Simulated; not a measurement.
Level of theory: DFT PBE, scalar-relativistic, plane waves, PAW. Each cell gets a short relaxation within its symmetry: 420 eV, a coarse mesh through Γ, smearing of 0.2 eV, at most 16 steps to 0.08 eV/Å and 0.8 GPa. No spin polarisation. Energies are free energies per atom, good to about 0.1 eV/atom between metallic cells, end volumes are rough, and groups of ends are read at 0.1 Å.

These relaxed cells of Ta2Al5 both derive from the fcc lattice, more or less distorted, and differ in how Ta and Al are arranged on its sites.

Cell 1.

```xyz
7
Lattice="4.7457 -1.9149 0.0000 4.7457 1.9149 0.0000 -0.7243 0.0000 6.2691" Properties=species:S:1:pos:R:3 pbc="T T T"
Ta    3.9141    0.0000    1.7678
Ta    4.8529    0.0000    4.5013
Al    7.6864    0.0000    3.6093
Al    6.7092    0.0000    0.9026
Al    1.0807    0.0000    2.6598
Al    2.0579    0.0000    5.3666
Al    0.0000    0.0000    0.0000
```

Cell 2.

```xyz
7
Lattice="-1.4235 1.4235 14.5084 1.4235 -1.4235 14.5084 1.4235 1.4235 -14.5084" Properties=species:S:1:pos:R:3 pbc="T T T"
Ta    0.0000    0.0000    8.4384
Ta    0.0000    0.0000   20.5783
Al    0.0000    0.0000    4.0560
Al    0.0000    0.0000   16.5187
Al    0.0000    0.0000    0.0000
Al    0.0000    0.0000   24.9608
Al    0.0000    0.0000   12.4981
```

Q: Which ordering is lower in energy, and by how much?

A: Cell 1 (C2/m) is lower; cell 2 (I4/mmm) lies about 0.19 eV/atom higher. Cell 1, 16.3 Å³/atom: Ta is surrounded by 11 Al at 2.74–2.97 Å and 1 Ta at 2.89 Å; Al on a site of symmetry m has 7 Al at 2.74–3.04 Å and 5 Ta at 2.83–2.97 Å; around Al on a second site of symmetry m lie 8 Al at 2.74–2.92 Å and 4 Ta at 2.87–2.93 Å; Al on a site of symmetry 2/m is surrounded by 4 Ta at 2.74 Å and 8 Al at 2.87–2.92 Å. Cell 2, 16.8 Å³/atom: Ta has 4 Ta at 2.85 Å, 4 Al at 2.85 Å and 4 Ta at 3.11 Å; around Al on a site of symmetry 4mm lie 8 Al at 2.85–2.87 Å and 4 Ta at 2.85 Å; Al on a second site of symmetry 4mm has 12 Al at 2.84–2.87 Å; around Al on a site of symmetry 4/mmm lie 12 Al at 2.84–2.85 Å.

These runs have no spin–orbit coupling, which can matter for Ta. Cells relaxed within their symmetry can be saddle points. Other orderings may lie lower.

Cost: of two of the runs behind this (PBE cell relaxation; inputs of 7 atoms), the shorter took 26 s of wall time and the longer 52 s, on one thread of Intel Xeon Platinum 8259CL (Skylake/Cascade Lake). Launch command: `dft run input.yaml --threads 1 --pin off --max-ram 2560MiB --backend cpu --events-out ev --progress --plain --runs-dir out`. The hosts were shared with other jobs. The program was a development build.
